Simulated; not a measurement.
Forms of GaSb3: one energy to predict

All numbers below come from DFT PBE, scalar-relativistic, plane waves, PAW. Settings: cutoff 420 eV, Γ-centred meshes spaced at most about 0.3 Å⁻¹, and about 0.25 Å⁻¹ or finer for metals (2π included), Gaussian smearing. No spin polarisation.

Temperature and zero-point effects are left out. Rows are sorted by volume; energies count from the lowest form computed. Coordination counts Sb atoms around Ga (those within 1.25 times the shortest such distance or 1.15 times the sum of covalent radii; a plus sign parts nearer from farther groups; the shortest distance is added where it is long for a bond). The table shows 6 of 7 forms computed.

| row | form | source | atoms | coordination | V (Å³/atom) | gap on mesh (eV) | ΔE (meV/atom) |
| --- | --- | --- | --- | --- | --- | --- | --- |
| 1 | BiF3 (D0_3) type, Fm-3m | Materials Project | 4 | Ga 8+6 from 3.2 Å | 25.7 | 0 | 130 |
| 2 | P4/mmm | invented | 4 | Ga 12 from 3.3 Å | 26.3 | 0 | ? |
| 3 | Cmmm | invented | 4 | Ga 8 | 27.0 | 0 | 45 |
| 4 | Im-3m | invented | 4 | Ga 6 | 27.6 | 0 | 0 |
| 5 | P6_3/mmc | invented | 8 | Ga 3 | 28.4 | 0 | 73 |
| 6 | P-6m2 | invented | 4 | Ga 5 | 30.9 | 0 | 263 |

The cell of row 2:

```
Ga Sb
1.0
     4.84250    0.00000    0.00000
     0.00000    4.84250    0.00000
     0.00000    0.00000    4.48402
Ga Sb
1 3
Direct
  0.00000 0.00000 0.00000
  0.00000 0.50000 0.50000
  0.50000 0.00000 0.50000
  0.50000 0.50000 0.00000
```

Task: How far above the lowest form does the open row lie?

Result: 125 meV/atom, which puts it above row 5 and level, within the accuracy, with row 1. Counting Sb atoms around Ga, row 2 has Ga 12 from 3.3 Å and the lowest form (row 4) has Ga 6. The lowest form (row 4) holds Sb–Sb bonds in all directions (shortest 3.02 Å); in row 2 the shortest Sb–Sb distance is 3.30 Å, near bonding range too.

The lowest form is an invented cell; the lowest one relaxed from a database has the BiF3 (D0_3) type, space group Fm-3m (No. 225) and lies 130 meV/atom higher.

For metals, differences of a few meV/atom aren't resolved. These runs have no spin–orbit coupling, which can matter for Sb. Cells relaxed within their symmetry can be saddle points. Some types were kept out of the candidates beforehand, so the set may lack a known form.
